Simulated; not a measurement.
Method: DFT PBE, scalar-relativistic, plane waves, PAW. All cells share a 420 eV cutoff and Γ-centred k meshes spaced about 0.3 Å⁻¹ or finer (0.25 for metals, 2π included). No spin polarisation.

Relaxed forms of PC2:

Cell 1. Space group Immm (No. 71), orthorhombic, a = 2.482 Å, b = 7.000 Å, c = 11.913 Å. P has 2 C at 1.84 Å; C is surrounded by 2 C at 1.41 Å and 1 P at 1.84 Å.

Cell 2. Space group R-3m (No. 166), trigonal, a = 2.776 Å, c = 30.862 Å. P is surrounded by 3 C at 1.83 Å; around C on its first site lie 1 C at 1.53 Å and 3 C at 1.68 Å; around C on its second site lie 1 C at 1.53 Å and 3 P at 1.83 Å.

Q: How do gap and energy differ between these forms?

A: Gaps on the mesh: 1.89 eV for cell 2, none for cell 1. Lowest in energy is cell 1; cell 2 lies 79 meV/atom higher. The widest gap doesn't belong to the lowest form. Counting C atoms around P (those within 1.25 times the shortest such distance or 1.15 times the sum of covalent radii, 1.27 where that leaves under three): cell 1 (Immm, 17.3 Å³/atom) has P 2 and C–C chains (shortest 1.41 Å); cell 2 (R-3m, 11.4 Å³/atom) has P 3 and C–C nets (shortest 1.53 Å).

Gaps are read on each cell's k mesh and can be smaller between its points; Kohn–Sham gaps at this level usually fall short of measured ones, and a small gap can close altogether. Even the lowest cell shown lies +0.37 eV/atom against the elements' standard structures at this level. Weakly bound directions are ill-defined at this level, which has no dispersion term (Immm, R-3m), and this can change margins and order among such cells. With atoms moved at random, cell 2 came back. Cell 1 had no clear such test and can be a saddle point. Some types were kept out of the candidates beforehand, so the set may lack a known form.

Wall times, where recorded: PBE cell relaxation (2 runs, 6 atoms), 2.3 to 3.7 min each on one thread; PBE phonon run, 4.3 min on 3 threads. They ran on Intel Xeon Platinum 8488C (Sapphire Rapids). Launch command of the longest: `dft run input.yaml --threads 3 --pin off --max-ram 7680MiB --backend cpu --events-out ev --progress --plain --runs-dir out`. The times give a sense of scale, and aren't a controlled comparison. The hosts were shared, so the times are rough. The program was a development build.
